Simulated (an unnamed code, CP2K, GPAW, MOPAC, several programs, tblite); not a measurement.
# What cheap methods get right for Ga2AsP, part 2 of 2

Ga2AsP is computed with 11 methods, from the cheapest up to r2SCAN.

Several programs; a static lattice, no spin polarisation.

## Step 5: PBE/single-zeta (small basis, GPAW 26.7.0)

Contents of run.py:

```python
import json
from ase import Atoms
from gpaw import GPAW, PW, FermiDirac

atoms = Atoms(['P', 'As', 'Ga', 'Ga'],
              cell=[[3.91839, 0.0, 0.0], [-1.959195, 3.393425, 0.0], [0.0, 0.0, 6.458814]],
              scaled_positions=[[0.666667, 0.333333, -0.000133], [0.333333, 0.666667, 0.498841], [0.666667, 0.333333, 0.632919], [0.333333, 0.666667, 0.118373]],
              pbc=True)
calc = GPAW(mode='lcao', basis='sz(dzp)', h=0.2, xc='PBE', kpts={'size': (6, 6, 4), 'gamma': True},
            occupations=FermiDirac(0.02), maxiter=100, legacy_gpaw=True, txt='gpaw.txt')
atoms.calc = calc
res = {'energy': atoms.get_potential_energy(force_consistent=True)}
res['electrons'] = calc.get_number_of_electrons()
res['k'] = calc.get_ibz_k_points().tolist()
res['levels'] = [calc.get_eigenvalues(kpt=i).tolist() for i in range(len(res['k']))]
points = [[0.0, 0.0, 0.0], [0.5, 0.0, 0.0], [0.333333, 0.333333, 0.0], [0.0, 0.0, 0.5], [0.5, 0.0, 0.5], [0.333333, 0.333333, 0.5]]
bands = calc.fixed_density(kpts=points, symmetry='off', txt='bands.txt')
res['points'] = [bands.get_eigenvalues(kpt=i).tolist() for i in range(len(points))]
json.dump(res, open('results.json', 'w'))
print('free energy (eV):', round(res['energy'], 5))
```

Started as:

```
$ python run.py
```

The program printed, cut to the lines that bear on the results:

```text
[...]
    cutoffs:
[...]
  Total Charge: 0.000000
[...]
Number of atoms: 4
[...]
Number of bands in calculation: 14
Number of valence electrons: 16
[...]
iter:   1   -15.721729        c
[...]
iter:   8   -15.556815c       c -4.55c
Converged after 8 iterations.
Dipole moment: (-0.015323, 0.764605, -5.920149) |e|*Ang
Energy contributions relative to reference atoms: (reference = -176575.230317)
Kinetic:        +35.357750
Potential:      -30.417296
External:        +0.000000
XC:             -20.620701
Entropy (-ST):   -0.000000
Local:           +0.123433
SIC:             +0.000000
--------------------------
Free energy:    -15.556815
Extrapolated:   -15.556815
[...]
 Kpt  Band  Eigenvalues  Occupancy
  0     6      4.90503    2.00000
  0     7      4.90509    2.00000
  0     8      5.89613    0.00000
  0     9      6.30234    0.00000
  1     6      4.70123    2.00000
  1     7      4.70131    2.00000
  1     8      6.40348    0.00000
  1     9      7.13007    0.00000
Fermi level: 5.45081
Gap: 0.991 eV
Transition (v -> c):
  (s=0, k=0, n=7, [0.00, 0.00, 0.00]) -> (s=0, k=0, n=8, [0.00, 0.00, 0.00])
No difference between direct/indirect transitions
free energy (eV): -15.55681
```

Gap 0.99 eV.

## Step 6: PBE/SZV (small basis, CP2K 2026.2)

Contents of run.inp:

```
&GLOBAL
 PROJECT run
 RUN_TYPE ENERGY_FORCE
 PRINT_LEVEL LOW
&END GLOBAL
&FORCE_EVAL
 METHOD QS
 STRESS_TENSOR ANALYTICAL
 &DFT
  BASIS_SET_FILE_NAME BASIS_MOLOPT
  POTENTIAL_FILE_NAME GTH_POTENTIALS
  &QS
   EXTRAPOLATION USE_GUESS
  &END QS
  &MGRID
   CUTOFF 500
   REL_CUTOFF 50
  &END MGRID
  &XC
   &XC_FUNCTIONAL PBE
   &END XC_FUNCTIONAL
  &END XC
  &KPOINTS
   SCHEME MONKHORST-PACK 5 5 5
   SYMMETRY F
   FULL_GRID F
  &END KPOINTS
  &SCF
   ADDED_MOS 10
   EPS_SCF 1e-6
   MAX_SCF 80
   &DIAGONALIZATION
   &END DIAGONALIZATION
   &MIXING
    METHOD BROYDEN_MIXING
    ALPHA 0.3
   &END MIXING
   &SMEAR
    METHOD FERMI_DIRAC
    ELECTRONIC_TEMPERATURE [K] 232
   &END SMEAR
   &PRINT
    &ITERATION_INFO
    &END ITERATION_INFO
   &END PRINT
  &END SCF
  &PRINT
   &BAND_STRUCTURE
    FILE_NAME bands.bs
    ADDED_MOS 6
    &KPOINT_SET
     UNITS B_VECTOR
     SPECIAL_POINT 0.00000000 0.00000000 0.00000000
     NPOINTS 0
    &END KPOINT_SET
    &KPOINT_SET
     UNITS B_VECTOR
     SPECIAL_POINT 0.50000000 0.00000000 0.00000000
     NPOINTS 0
    &END KPOINT_SET
    &KPOINT_SET
     UNITS B_VECTOR
     SPECIAL_POINT 0.33333333 0.33333333 0.00000000
     NPOINTS 0
    &END KPOINT_SET
    &KPOINT_SET
     UNITS B_VECTOR
     SPECIAL_POINT 0.00000000 0.00000000 0.50000000
     NPOINTS 0
    &END KPOINT_SET
    &KPOINT_SET
     UNITS B_VECTOR
     SPECIAL_POINT 0.50000000 0.00000000 0.50000000
     NPOINTS 0
    &END KPOINT_SET
    &KPOINT_SET
     UNITS B_VECTOR
     SPECIAL_POINT 0.33333333 0.33333333 0.50000000
     NPOINTS 0
    &END KPOINT_SET
    &KPOINT_SET
     UNITS B_VECTOR
     SPECIAL_POINT 0.25000000 0.00000000 0.00000000
     NPOINTS 0
    &END KPOINT_SET
    &KPOINT_SET
     UNITS B_VECTOR
     SPECIAL_POINT 0.00000000 0.25000000 0.00000000
     NPOINTS 0
    &END KPOINT_SET
    &KPOINT_SET
     UNITS B_VECTOR
     SPECIAL_POINT 0.00000000 0.00000000 0.25000000
     NPOINTS 0
    &END KPOINT_SET
    &KPOINT_SET
     UNITS B_VECTOR
     SPECIAL_POINT 0.25000000 0.25000000 0.00000000
     NPOINTS 0
    &END KPOINT_SET
    &KPOINT_SET
     UNITS B_VECTOR
     SPECIAL_POINT 0.25000000 0.00000000 0.25000000
     NPOINTS 0
    &END KPOINT_SET
    &KPOINT_SET
     UNITS B_VECTOR
     SPECIAL_POINT 0.00000000 0.25000000 0.25000000
     NPOINTS 0
    &END KPOINT_SET
    &KPOINT_SET
     UNITS B_VECTOR
     SPECIAL_POINT 0.25000000 0.25000000 0.25000000
     NPOINTS 0
    &END KPOINT_SET
   &END BAND_STRUCTURE
  &END PRINT
 &END DFT
 &SUBSYS
  &CELL
   A 3.91838977 0.00000000 0.00000000
   B -1.95919488 3.39342508 0.00000000
   C 0.00000000 0.00000000 6.45881423
  &END CELL
  &COORD
   SCALED
   P 0.66666667 0.33333333 -0.00013263
   As 0.33333333 0.66666667 0.49884084
   Ga 0.66666667 0.33333333 0.63291856
   Ga 0.33333333 0.66666667 0.11837322
  &END COORD
  &KIND P
   BASIS_SET SZV-MOLOPT-SR-GTH
   POTENTIAL GTH-PBE
  &END KIND
  &KIND As
   BASIS_SET SZV-MOLOPT-SR-GTH
   POTENTIAL GTH-PBE
  &END KIND
  &KIND Ga
   BASIS_SET SZV-MOLOPT-SR-GTH
   POTENTIAL GTH-PBE
  &END KIND
 &END SUBSYS
 &PRINT
  &STRESS_TENSOR
  &END STRESS_TENSOR
  &FORCES
  &END FORCES
 &END PRINT
&END FORCE_EVAL
```

Started as:

```
$ cp2k.psmp -i run.inp
```

The program printed, cut to the lines that bear on the results:

```text
[...]
 CP2K| version string:                                       CP2K version 2026.2
[...]
                             - Atoms:                                          4
[...]
                             - Spherical basis functions:                     26
[...]
 Number of electrons:                                                         36
[...]
     1 NoMix/Diag. 0.30E+00     1.16612582      -162.0414684954 -1.62E+02
[...]
    13 Broy./Diag. 0.30E+00     0.00000028      -162.0673896989  2.50E-06
  *** SCF run converged in    13 steps ***
[...]
  Overlap energy of the core charge distribution:               0.00000000774406
  Self energy of the core charge distribution:               -224.55094554967457
  Core Hamiltonian energy:                                     65.55895367003680
  Hartree energy:                                              20.71277705155833
  Exchange-correlation energy:                                -23.78817487860952
  Electronic entropic energy:                                  -0.00000000000021
  Fermi energy:                                                 0.21632690797951
  Total energy:                                              -162.06738969894508
  Total energy (extrapolated to T->0):                       -162.06738969894496
[...]
 ENERGY| Total FORCE_EVAL ( QS ) energy [hartree]           -162.067386763709123
 FORCES| Atomic forces [hartree/bohr]
 FORCES|   Atom     x               y               z               |f|
 FORCES|      1  1.54248828E-05 -8.90369703E-06  7.18822622E-04   7.19043229E-04
 FORCES|      2 -1.40780032E-05  8.26842603E-06 -2.21607676E-03   2.21613690E-03
 FORCES|      3 -1.64880038E-06  4.94672849E-07 -2.02816964E-03   2.02817037E-03
 FORCES|      4  1.28184302E-06 -4.25157469E-07  7.28850570E-04   7.28851822E-04
 FORCES| Sum     9.79922210E-07 -5.65755618E-07 -2.79657320E-03
 FORCES| Total atomic force                                       2.79657343E-03
[...]
```

Gap 1.33 eV; pressure 6.6 GPa.

Further single points at scaled volumes (the reference cell, shape and fractional coordinates held; logs not shown):

| volume (Å³/atom) | energy (meV/atom, from the lowest) |
| --- | --- |
| 18.89 | 256.0 |
| 20.18 | 111.5 |
| 21.47 | 32.0 |
| 22.76 | 0.0 |
| 24.05 | 1.3 |

A third-order Birch-Murnaghan fit gives V₀ = 23.32 Å³ an atom and B₀ = 66 GPa, with shape and fractional coordinates held.

## Step 7: coarse PBE (low cutoff and mesh, the unnamed code)

Contents of input.yaml:

```yaml
crystal:
  lattice:
    - [3.9183897692, 0.0, 0.0]
    - [-1.9591948846, 3.3934250821, 0.0]
    - [0.0, 0.0, 6.4588142288]
  atoms:
    - { symbol: P, position: [0.6666666667, 0.3333333333, -0.0001326268] }
    - { symbol: As, position: [0.3333333333, 0.6666666667, 0.498840844] }
    - { symbol: Ga, position: [0.6666666667, 0.3333333333, 0.6329185599] }
    - { symbol: Ga, position: [0.3333333333, 0.6666666667, 0.1183732228] }
kpoints:
  mp_grid: { grid: [6, 6, 2] }
  band_path:
    path:
      - [0.0, 0.0, 0.0]
      - [0.5, 0.0, 0.0]
      - [0.3333333333, 0.3333333333, 0.0]
      - [0.0, 0.0, 0.5]
      - [0.5, 0.0, 0.5]
      - [0.3333333333, 0.3333333333, 0.5]
    npoints: 1
hamiltonian:
  xc: pbe
scf:
  occupations: { method: fermi_dirac, width: 0.02 }
  n_extra_bands: 5
output:
  forces: true
  stress: true
  eigenvalues: true
basis:
  ecutwfc: 260
```

Started as:

```
$ dft run input.yaml --threads 2 --pin off --max-ram 2764MiB --backend cpu --events-out ev --progress --plain --runs-dir out
```

The program printed, cut to the lines that bear on the results:

```text
Warning: basis.ecutwfc = 260 eV is below the records' recommended 420 eV, and the density's cutoff is lower with it unless basis.ecutrho_ratio is high enough to keep the records' density cutoff: compare with a run at a higher cutoff
Warning: RAYON_NUM_THREADS=2 ignored (pool sized by the plan → 2); use --threads N
scf.n_extra_bands = 5 over 23 filled bands (N_el = 46.0): the run solves 28 bands
[...]
Pseudopotentials: kind: paw
Pseudopotential: P, paw, valence charge 5, recommended cutoff 420 eV (normal), P.paw
Pseudopotential: As, paw, valence charge 15, recommended cutoff 420 eV (normal), As.paw
Pseudopotential: Ga, paw, valence charge 13, recommended cutoff 420 eV (normal), Ga.paw
Functional definition: PBE
[...]
Crystal: 4 atoms, lattice volume = 85.881 Å³
Basis set: ecut = 260 eV, 809 PW (Γ), exchange–correlation on 48×48×72 points (8 copies of the dense FFT grid, shifted against one another)
Bands: 28, of which v1, the nominal top of the filled ones, is band 23 counted from 1 (22 counted from 0)
Symmetry: 6 space group operations
Space group: P3m1 (ITA 156), of the structure as read, at distance tolerance 4.4e-5 Å
k-points: 14 of 72 (time reversal used)
[...]
SCF iter   1: F=—  HF=-13177.334948 eV  |F-HF|=—  |Δ(HF+E_count)|=         —  Δρ=5.13e-3  dr2=1.04e-2  ethr=1.77e-3  ⟨swp⟩=6.1  Hψ=1620  notcnv=0
[...]
SCF iter   8: F=-13177.117710 eV  HF=-13177.117710 eV  |F-HF|=2.95e-9  |Δ(HF+E_count)|=   1.44e-7  Δρ=5.23e-6  dr2=2.95e-8  ethr=2.17e-10  ⟨swp⟩=9.1  Hψ=1570  notcnv=0
[...]
NSCF: frozen V_eff on 6 k-points
SCF converged after 8 iterations
Free energy (F): -13177.117710 eV
[...]
E sigma→0 (E₀):  -13177.117710 eV
Fermi energy:    8.252919 eV
[...]
--- Forces (eV/Å), atoms counted from 1 ---
  atom   1  P      0.00000000     0.00000000     0.03809494
  atom   2  As    -0.00000000    -0.00000000    -0.05856453
  atom   3  Ga     0.00000000     0.00000000     0.00935843
  atom   4  Ga     0.00000000    -0.00000000     0.01106989
[...]
--- Stress (GPa, compression-positive) ---
        3.056393       0.000000      -0.000000
        0.000000       3.056393       0.000000
       -0.000000       0.000000       2.651268
  P = ⅓ Tr σ = 2.9214 GPa (29.214 kbar)
--- Band table (eV; the first three rows and the last of 14) ---
[... band rows left out ...]
[...]
```

Wall time 1.9 s (2 threads of Arm Neoverse V1, shared host); peak memory 0.29 GiB.

Gap 0.91 eV; pressure 2.9 GPa.

Further single points at scaled volumes (the reference cell, shape and fractional coordinates held; logs not shown):

| volume (Å³/atom) | energy (meV/atom, from the lowest) |
| --- | --- |
| 19.75 | 88.2 |
| 20.61 | 39.7 |
| 21.47 | 16.2 |
| 22.33 | 0.0 |
| 23.19 | 18.5 |
| 24.05 | 30.5 |

No fit is made from these points.

## Step 8: r2SCAN (plane waves, the unnamed code)

input.yaml, as its differences from that of step 7:

```diff
@@ -11,3 +11,3 @@
 kpoints:
-  mp_grid: { grid: [6, 6, 2] }
+  mp_grid: { grid: [12, 12, 4] }
   band_path:
@@ -22,5 +22,5 @@
 hamiltonian:
-  xc: pbe
+  xc: r2scan
 scf:
-  occupations: { method: fermi_dirac, width: 0.02 }
+  occupations: { method: fixed }
   n_extra_bands: 5
@@ -30,3 +30 @@
   eigenvalues: true
-basis:
-  ecutwfc: 260
```

Started as:

```
$ dft run input.yaml --threads 2 --pin off --max-ram 2764MiB --backend cpu --events-out ev --progress --plain --runs-dir out
```

The program printed, cut to the lines that bear on the results:

```text
Warning: RAYON_NUM_THREADS=2 ignored (pool sized by the plan → 2); use --threads N
scf.n_extra_bands = 5 over 23 filled bands (N_el = 46.0): the run solves 28 bands
[...]
[... 1 set-up line as earlier in the session ...]
Pseudopotential: P, paw, valence charge 5, recommended cutoff 500 eV (meta_gga), P.paw
Pseudopotential: As, paw, valence charge 15, recommended cutoff 500 eV (meta_gga), As.paw
Pseudopotential: Ga, paw, valence charge 13, recommended cutoff 500 eV (meta_gga), Ga.paw
Functional definition: r2SCAN
[...]
Crystal: 4 atoms, lattice volume = 85.881 Å³
Basis set: ecut = 500 eV, 2177 PW (Γ), exchange–correlation on 120×120×192 points (64 copies of the dense FFT grid, shifted against one another)
Bands: 28, of which v1, the nominal top of the filled ones, is band 23 counted from 1 (22 counted from 0)
[... 2 set-up lines as earlier in the session ...]
[...]
SCF iter   7: F=-13206.160721 eV  HF=-13206.160721 eV  |F-HF|=2.07e-8  |Δ(HF+E_count)|=   1.22e-6  Δρ=6.32e-6  dr2=5.18e-8  dr2_τ=9.22e-10  ethr=2.17e-10  ⟨swp⟩=10.4  Hψ=11426  notcnv=0
[...]
NSCF: frozen V_eff on 6 k-points
SCF converged after 7 iterations
Free energy (F): -13206.160721 eV
[...]
E sigma→0 (E₀):  -13206.160721 eV
Fermi energy:    7.594562 eV
[...]
--- Forces (eV/Å), atoms counted from 1 ---
  atom   1  P      0.00000000     0.00000000     0.00291539
  atom   2  As     0.00000000    -0.00000000    -0.00127627
  atom   3  Ga     0.00000000     0.00000000     0.00079761
  atom   4  Ga    -0.00000000    -0.00000000    -0.00249182
[...]
--- Stress (GPa, compression-positive) ---
       -0.069003       0.000000      -0.000000
        0.000000      -0.069003       0.000000
       -0.000000      -0.000000       0.085899
  P = ⅓ Tr σ = -0.0174 GPa (-0.174 kbar)
--- Band table (eV; the first three rows and the last of 69) ---
[... band rows left out ...]
[...]
```

Wall time 23 s (2 threads of Arm Neoverse V1, shared host); peak memory 0.56 GiB.

Gap 1.28 eV; pressure 0.0 GPa.

An earlier relaxation at this level, not shown, gives 21.47 Å³ an atom.

Further single points at scaled volumes (its own cell, shape and fractional coordinates held; logs not shown):

| volume (Å³/atom) | energy (meV/atom, from the lowest) |
| --- | --- |
| 20.18 | 21.5 |
| 20.83 | 5.1 |
| 21.47 | 0.0 |
| 22.11 | 4.6 |
| 22.76 | 17.3 |

A third-order Birch-Murnaghan fit gives V₀ = 21.47 Å³ an atom and B₀ = 80 GPa, with shape and fractional coordinates held.

## Step 9: All methods side by side

Run the same way but not shown above: PM6, GFN1-xTB (tblite), GLLB-SC, PBE.

Gap and time are those of the single point on the reference cell; the volume comes from each method's relaxation, or else from its energy curve; the modulus is at fixed shape. Times are rough (shared host). GLLB-SC's gap includes its derivative discontinuity.

| method | kind | gap (eV) | volume (Å³/atom) | B₀ (GPa) | atoms computed | CPU time |
| --- | --- | --- | --- | --- | --- | --- |
| PM6 | semi-empirical | – | – | – | 72 | – |
| PM7 | semi-empirical | 5.73 | – | – | 72 | – |
| GFN1-xTB (tblite) | tight binding | 0.43 | – | – | 72 | – |
| GFN2-xTB (tblite) | tight binding | 2.16 | – | – | 72 | – |
| PBE/DZVP | small basis | 0.86 | 22.49 | 65 | 4 | – |
| PBE/single-zeta | small basis | 0.99 | – | – | 4 | – |
| PBE/SZV | small basis | 1.33 | 23.32 | 66 | 4 | – |
| coarse PBE | low cutoff and mesh | 0.91 | – | – | 4 | 3.4 s |
| GLLB-SC | model potential | 1.58 | – | – | 4 | – |
| PBE | plane waves | 0.89 | 22.23 | 68 | 4 | 20 s |
| r2SCAN | plane waves | 1.28 | 21.47 | 80 | 4 | 45 s |

## Step 10: Outcome

The summary covers parts 1 to 2.

```
                                               quantity                                  value
                                                 r2SCAN  gap 1.28 eV, 21.47 Å³/atom, B₀ 80 GPa
         gap: nearest and farthest of the other methods     PBE/SZV (+0.05 eV), PM7 (+4.45 eV)
      volume: nearest and farthest of the other methods    PBE/DZVP (+4.7 %), PBE/SZV (+8.6 %)
bulk modulus: nearest and farthest of the other methods     PBE/DZVP, PBE/SZV (about 18 % off)
```

What this shows: Among the 8 methods compared for the gap (full PBE left aside), PBE/SZV is nearest to r2SCAN and PM7 farthest. Among the 2 methods compared for the volume (full PBE left aside), PBE/DZVP is nearest to r2SCAN and PBE/SZV farthest. For the bulk modulus (full PBE left aside), PBE/DZVP, PBE/SZV tie for nearest to r2SCAN. A minimal basis or a coarse cutoff and mesh shifts results by its own error, so closeness to r2SCAN can be chance. Cluster runs see only the k-points that fold onto the zone centre, so their gaps can miss the band edges. GLLB-SC is compared with its derivative discontinuity added. PM6 ended in an unphysical state and is left out of the comparison. No volume is given for PM7, GFN1-xTB (tblite), GFN2-xTB (tblite), PBE/single-zeta, coarse PBE, which can hide a larger miss. r2SCAN is a yardstick, not the truth: it usually gives gaps below the measured ones.
